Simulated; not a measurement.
Input

```yaml
crystal:
  lattice:
    - [2.2420725533, 0.0, 0.0]
    - [0.0, 2.2420725533, 0.0]
    - [0.0, 0.0, 2.2420725533]
  atoms:
    - { symbol: Ni, position: [0.0, 0.0, 0.0], spin: 0.884 }
hamiltonian:
  xc: r2scan
  pseudopotentials:
    kind: paw
    paw:
      Ni: "pseudopotentials/Ni.paw"
basis:
  ecutwfc: 500
  fft_grid_basis: typed
kpoints:
  mp_grid: { grid: [15, 15, 15], shift: [0, 0, 0] }
magnetization:
  spin_polarized: true
scf:
  occupations: { method: fermi_dirac, width: 0.05 }
  lower_state_search: "off"
output:
  stress: true
```

Output

```
Engine: dft, x86_64-unknown-linux-gnu
Pseudopotentials: kind: paw
Pseudopotential: Ni, paw, valence charge 18, recommended cutoff 500 eV (meta_gga) 
Functional definition: r2SCAN
  parameter k0 = 0.174
  parameter k1 = 0.065
  parameter a1 = 4.9479
  exchange = r2scan_x(k0 = k0, k1 = k1, a1 = a1)
  correlation = r2scan_c
Crystal: 1 atoms, lattice volume = 11.271 Å³
Basis set: ecut = 500 eV, 257 PW (Γ), exchange–correlation on 72×72×72 points (64 copies of the dense FFT grid, shifted against one another)
Bands: 14, of which v1, the nominal top of the filled ones, is band 9 counted from 1 (8 counted from 0)
Symmetry: 48 space group operations
Space group: Pm-3m (ITA 221), of the structure as read, at distance tolerance 2.2e-5 Å
Magnetic group: BNS 221.92 (UNI 1594), of the structure as read, at distance tolerance 2.2e-5 Å
k-points: 120 of 3375
Non-local potential: Ni, projectors of the file, l = 0: 3, l = 1: 2, l = 2: 3, l = 3: 1
PAW form: soft (Blöchl's): semilocal exchange-correlation on the pseudo side does not see the compensation charge
PAW frozen core: Ni, regenerated for the run's functional (the file was generated under x = pbe(κ = 0.804, μ = 0.2195149727645171), c = pbe(β = 0.06672455060314922))
PAW one-centre angular grid: Ni, 590 points (default); XC on 160 Gauss nodes
Initial density: superposition of atomic densities (chi_scale 0.1, normalization cell)
Starting moments: Σ|m| = 0.884 μB on 1 of 1 site
Initial wavefunctions: pseudopotential atomic-orbital guess
Functional: x = r2scan, c = r2scan; τ floored in thin density (d = 2e-4 eV/Å³)
SCF iter   1: F=-5844.187512 eV  HF=-5844.401609 eV  |F-HF|=2.14e-1  |Δ(HF+E_count)|=         —  Δρ=4.76e-2 (↑4.56e-2 ↓4.76e-2)  dr2=5.60e-1  dr2_τ=9.17e-3  dr2_m=6.63e-3  M=0.720 μB ∫|m|=0.732 μB  β_m=0.30  ethr=3.10e-3  ⟨swp⟩=5.6  Hψ=18457  notcnv=0
SCF iter   2: F=-5844.435435 eV  HF=-5844.443943 eV  |F-HF|=8.51e-3  |Δ(HF+E_count)|=   4.23e-2  Δρ=1.99e-2 (↑1.99e-2 ↓1.94e-2)  dr2=1.16e-1  dr2_τ=1.50e-3  dr2_m=3.12e-3  M=0.723 μB ∫|m|=0.739 μB  β_m=0.30  ethr=3.10e-3  ⟨swp⟩=2.3  Hψ=7345  notcnv=0  defer=104  κ⁻¹=1.0e0(r=1)
SCF iter   3: F=-5844.459821 eV  HF=-5844.456857 eV  |F-HF|=2.96e-3  |Δ(HF+E_count)|=   1.29e-2  Δρ=8.55e-3 (↑8.55e-3 ↓7.97e-3)  dr2=2.06e-2  dr2_τ=2.77e-4  dr2_m=1.73e-3  M=0.719 μB ∫|m|=0.743 μB  β_m=0.30  ethr=6.45e-4  ⟨swp⟩=2.4  Hψ=5413  notcnv=0  defer=104  κ⁻¹=4.2e-3(r=2)
SCF iter   4: F=-5844.462934 eV  HF=-5844.451369 eV  |F-HF|=1.16e-2  |Δ(HF+E_count)|=   5.49e-3  Δρ=5.41e-3 (↑4.32e-3 ↓5.41e-3)  dr2=2.83e-3  dr2_τ=2.10e-5  dr2_m=9.80e-4  M=0.714 μB ∫|m|=0.744 μB  β_m=0.30  ethr=1.14e-4  ⟨swp⟩=2.6  Hψ=6677  notcnv=0  defer=104  κ⁻¹=2.6e-5(r=3)
SCF iter   5: F=-5844.464327 eV  HF=-5844.460120 eV  |F-HF|=4.21e-3  |Δ(HF+E_count)|=   8.75e-3  Δρ=3.74e-3 (↑2.61e-3 ↓3.74e-3)  dr2=1.14e-3  dr2_τ=1.16e-5  dr2_m=5.94e-4  M=0.711 μB ∫|m|=0.747 μB  β_m=0.30  ethr=1.57e-5  ⟨swp⟩=2.0  Hψ=6511  notcnv=0  defer=104  κ⁻¹=3.2e-6(r=4)
...
SCF iter  12: F=-5844.465201 eV  HF=-5844.465197 eV  |F-HF|=3.60e-6  |Δ(HF+E_count)|=   1.31e-5  Δρ=1.20e-4 (↑1.20e-4 ↓7.56e-5)  dr2=1.08e-6  dr2_τ=7.12e-9  dr2_m=1.79e-7  M=0.702 μB ∫|m|=0.763 μB  β_m=1.20  ethr=7.12e-9  ⟨swp⟩=2.0  Hψ=5471  notcnv=0  defer=104  κ⁻¹=1.3e-5(r=6)
SCF iter  13: F=-5844.465202 eV  HF=-5844.465194 eV  |F-HF|=7.98e-6  |Δ(HF+E_count)|=   3.02e-6  Δρ=1.21e-4 (↑2.90e-5 ↓1.21e-4)  dr2=1.09e-6  dr2_τ=2.70e-9  dr2_m=2.92e-7  M=0.703 μB ∫|m|=0.765 μB  β_m=1.20  ethr=6.03e-9  ⟨swp⟩=2.0  Hψ=5493  notcnv=0  defer=104  κ⁻¹=9.1e-6(r=7)
SCF iter  14: F=-5844.465203 eV  HF=-5844.465199 eV  |F-HF|=3.49e-6  |Δ(HF+E_count)|=   5.21e-6  Δρ=6.88e-5 (↑1.71e-5 ↓6.88e-5)  dr2=2.55e-7  dr2_τ=8.70e-10  dr2_m=1.40e-7  M=0.703 μB ∫|m|=0.765 μB  β_m=1.20  ethr=6.03e-9  ⟨swp⟩=2.5  Hψ=4598  notcnv=0  defer=104  κ⁻¹=2.2e-6(r=8)
SCF iter  15: F=-5844.465203 eV  HF=-5844.465202 eV  |F-HF|=1.35e-6  |Δ(HF+E_count)|=   2.59e-6  Δρ=6.46e-5 (↑1.23e-5 ↓6.46e-5)  dr2=3.36e-7  dr2_τ=5.47e-10  dr2_m=9.31e-8  M=0.704 μB ∫|m|=0.766 μB  β_m=1.20  ethr=5.56e-10  ⟨swp⟩=4.6  Hψ=11155  notcnv=0  κ⁻¹=3.4e-6(r=8)
SCF iter  16: F=-5844.465203 eV  HF=-5844.465203 eV  |F-HF|=2.61e-7  |Δ(HF+E_count)|=   1.31e-6  Δρ=2.75e-5 (↑8.18e-6 ↓2.75e-5)  dr2=3.62e-8  dr2_τ=1.28e-10  dr2_m=3.05e-8  M=0.704 μB ∫|m|=0.766 μB  β_m=1.20  ethr=5.56e-10  ⟨swp⟩=3.0  Hψ=13033  notcnv=0  κ⁻¹=3.8e-6(r=8)
iter 17 did not close the SCF: its close was put off for a magnetic moment that had not settled (scf_convergence_deferred on its scf_iter line)
SCF iter  17: F=-5844.465204 eV  HF=-5844.465203 eV  |F-HF|=1.07e-7  |Δ(HF+E_count)|=   2.51e-7  Δρ=1.01e-5 (↑9.08e-6 ↓1.01e-5)  dr2=2.06e-10  dr2_τ=2.68e-11  dr2_m=9.47e-9  M=0.705 μB ∫|m|=0.767 μB  β_m=1.20  ethr=2.01e-10  ⟨swp⟩=3.9  Hψ=10136  notcnv=0  κ⁻¹=1.4e-6(r=8)
iter 18 did not close the SCF: its close was put off for a magnetic moment that had not settled (scf_convergence_deferred on its scf_iter line)
SCF iter  18: F=-5844.465204 eV  HF=-5844.465203 eV  |F-HF|=8.98e-8  |Δ(HF+E_count)|=   4.43e-8  Δρ=8.91e-6 (↑5.84e-6 ↓8.91e-6)  dr2=5.85e-10  dr2_τ=1.49e-11  dr2_m=5.59e-9  M=0.705 μB ∫|m|=0.767 μB  β_m=1.20  ethr=1.15e-12  ⟨swp⟩=1.7  Hψ=11810  notcnv=0  κ⁻¹=3.0e-6(r=8)
SCF iter  19: F=-5844.465204 eV  HF=-5844.465204 eV  |F-HF|=5.85e-9  |Δ(HF+E_count)|=   1.20e-7  Δρ=3.65e-6 (↑3.65e-6 ↓1.10e-6)  dr2=1.31e-9  dr2_τ=1.39e-12  dr2_m=2.34e-10  M=0.705 μB ∫|m|=0.767 μB  ethr=1.15e-12  ⟨swp⟩=1.4  Hψ=12016  notcnv=0
SCF 1 converged in 19 iterations: F = -5844.465204 eV  dr2 = 1.31e-9
this state was not tested for a lower state beside it, because the mixer in use, unlike msr1, does not test its closes by its own steps (another_mixer; see scf.mixing.algorithm and scf.lower_state_search)
SCF converged after 19 iterations
Magnetization: 0.7051 μB (9.3525 up, 8.6475 down)
Absolute magnetization: 0.7678 μB (∫|ρ↑−ρ↓|, with the PAW one-centre terms)
Spin contamination: 0.0068 ħ² per cell (⟨S²⟩ above its minimum at these occupations)
Per-site moments (μB) at R_I (Å): [(0.7339821135163572, 0.9248549282362499)]
Free energy (F): -5844.465204 eV
Harris-Foulkes:  -5844.465204 eV  (|F-HF|=5.85e-9)
Internal energy: -5844.450644 eV  (E = F + TS)
E sigma→0 (E₀):  -5844.457924 eV
Entropy (-TS):   -0.014560 eV (-14.560 meV/atom)
Fermi energy:    17.299447 eV
--- Per-component energies (eV) ---
  E_band       = -322.540565
  E_kinetic    = 284.236578
  E_local      = -3612.488753  (includes V_loc(G=0)·N_el)
  E_nonlocal   = 644.036584
  E_hartree    = 1517.745560
  E_xc         = -78.496865
  E_vxc        = -116.540662  (∫ρ·V_xc dr)
  E_paw        = -1647.145353  (= ΣΔE_a)
  E_vpaw       = -565.947037  (= ΣTr[D̂ρ^β])
  E_aug_tail   = 0.000224  (compensation charges beyond the density's cutoff)
  E_vtau       = 8.674277  (kinetic-family band-sum trace: ∫τ·v_τ [+ j·A + Jᵃ·Aᵃ] dr)
  E_ewald      = -2952.038549
  E_core_change = -0.300069  (= ΣΔE_core)
  E_smearing   = -0.014560  (= −TS)
  E_closure    = 0.000000  (closes the sum)
  Σ components = -5844.465204   (vs F -5844.465204, Δ=0.00e0)
--- Stress (GPa, compression-positive) ---
       14.909889       0.000000       0.000000
        0.000000      14.909889       0.000000
        0.000000       0.000000      14.909889
  P = ⅓ Tr σ = 14.9099 GPa (149.099 kbar)
```

Command:

```sh
dft run input.yaml --threads 1 --pin off --max-ram 3584MiB --backend cpu --events-out ev --progress --plain --runs-dir out
```

On 1 thread of Intel(R) Xeon(R) Platinum 8259CL CPU @ 2.50GHz (Skylake/Cascade Lake) (shared host) this took about 14 s of wall time and 14 s of CPU time.
